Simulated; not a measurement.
The calculation used an electronic-structure code, DFT PBE, scalar-relativistic, plane waves, PAW. All cells share a 420 eV cutoff and Γ-centred k meshes spaced about 0.3 Å⁻¹ or finer (0.25 for metals, 2π included). No spin polarisation in the final relaxations.

These are static total energies at zero pressure. All come from trial cells, and lower structures may exist.

Task: Order these relaxed structures of Y₂CdO₄ by energy, lowest first, with the energy over the lowest of them.
A.

```
CELL_PARAMETERS angstrom
1.77797 1.02651 9.10956
-1.77797 1.02651 9.10956
0.00000 -2.05302 9.10956
ATOMIC_POSITIONS crystal
Y 0.11020 0.11020 0.11020
Y 0.88980 0.88980 0.88980
Cd 0.00000 0.00000 0.00000
O 0.38602 0.38602 0.38602
O 0.19870 0.19870 0.19870
O 0.80130 0.80130 0.80130
O 0.61398 0.61398 0.61398
```

B.

```
CELL_PARAMETERS angstrom
5.54533 0.00000 0.00000
0.00000 3.50356 0.00000
-1.41945 0.00000 5.72992
ATOMIC_POSITIONS crystal
Y 0.50000 0.00000 0.50000
Y 0.50000 0.50000 0.00000
Cd 0.00000 0.00000 0.00000
O 0.71118 0.00000 0.20105
O 0.29247 0.50000 0.27908
O 0.28882 0.00000 0.79895
O 0.70753 0.50000 0.72092
```

C.

```
CELL_PARAMETERS angstrom
3.67486 0.00000 0.00000
-1.83743 3.18253 0.00000
0.00000 0.00000 9.59272
ATOMIC_POSITIONS crystal
Y 0.66667 0.33333 0.37701
Y 0.33333 0.66667 0.02632
Cd 0.00000 0.00000 0.71204
O 0.33333 0.66667 0.78659
O 0.33333 0.66667 0.26477
O 0.00000 0.00000 0.47928
O 0.00000 0.00000 0.02200
```

Result: C (0 meV/atom), A (56 meV/atom), B (72 meV/atom). Forms: C P3m1; A R-3m; B P2/m. Counting O atoms around Cd and Y (those within 1.25 times the shortest such distance or 1.15 times the sum of covalent radii; a plus sign parts nearer from farther groups; the shortest distance is added where it is long for a bond; a slash parts the counts of unlike sites): C has Y 5/6, Cd 4; A has Y 3+4, Cd 6 from 2.5 Å; B has Y 6, Cd 2+4.

With atoms moved at random, P3m1 and P2/m came back. Without a clear test, and held by symmetry: R-3m. Some candidate types were left out of the draw beforehand, so a known form may be missing.

Run times: 6 of the runs behind this (PBE cell relaxation; inputs of 7 atoms) needed 1.7 to 11 min of wall time each (median 3.3 min), on one thread of Intel Xeon at 2.5 GHz (Skylake/Cascade Lake). Launch command: `dft run input.yaml --threads 1 --pin off --max-ram 2560MiB --backend cpu --events-out ev --progress --plain --runs-dir out`. The hosts were shared, so the times are rough. The program was a development build.
